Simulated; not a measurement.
## MoSi2-type BaF2: what the numbers say

Level of theory: DFT, PBEsol, scalar-relativistic, no spin polarisation; plane waves to 420 eV with PAW datasets, Γ-centred 12×12×12 mesh, 0.05 eV Gaussian smearing. The datasets are the program's generated set soft_2.

This is a trial structure; measured cells of the compound in the Crystallography Open Database are in space group Fm-3m.

The relaxed structure (symmetry read at 0.01 Å). The structure is tetragonal, space group I4/mmm (No. 139). Conventional cell: a = 3.569 Å, b = 3.569 Å, c = 7.662 Å, α = 90.00°, β = 90.00°, γ = 90.00°. Ba (site symmetry 4/mmm) is surrounded by 10 F at 2.61 to 2.80 Å. Around F (site symmetry 4mm) lie 1 F at 2.44 Å and 1 Ba at 2.61 Å. (Neighbours are counted to 15 % beyond the shortest distance.)

Results at this level of theory:

```
Volume                                                : 16.27 Å³/atom
Band gap                                              : 4.14 eV
Smallest direct gap                                   : 4.67 eV
Formation energy from the elements (0 K, uncorrected) : -3.68 eV/atom
Bulk modulus (Birch–Murnaghan)                        : 68 GPa
Pressure derivative B0′                               : 5.3
```

Formal charges Ba²⁺, F⁻ balance and leave closed shells on every ion, so a band insulator is expected, and the gap is 4.14 eV.

Shannon's ionic radii give a check on the bond lengths: Ba²⁺ with 10 neighbours 1.52 Å + F⁻ 1.33 Å (six-fold value) = 2.85 Å against a computed mean of 2.76 Å. The largest miss is -3 %; bonds shorter than the sum are usual where the bond is partly covalent, as with large, soft anions.

How stiff is it, in energy terms?

B0·V0 = 67.5 GPa × 16.27 Å³ = 6.85 eV/atom sets the scale: near the minimum ΔE ≈ ½ B0 V0 x², with x = V/V0 − 1, and a pressure of 0.7 GPa squeezes the volume by about 1 %. At the ends of the curve: x = −4.0 % predicts 5.5 meV/atom and the run gives 6.0; x = +4.0 % predicts 5.4 meV/atom and the run gives 5.0. The curve is steeper than the parabola on the compressed side and flatter on the expanded side: the bulk modulus rises with pressure.

Kohn–Sham gaps of semilocal functionals lie under measured ones, often by a third or more. Scalar-relativistic only: spin–orbit splittings of the heavy atoms' levels are missing.

Wall times with 3 atoms in the input, where recorded: PBEsol single point, 18 s; PBEsol fixed-volume relaxation (4 runs), 29 to 35 s each. They ran on 4 threads (processor not recorded). This isn't a like-for-like benchmark. The program was a development build.
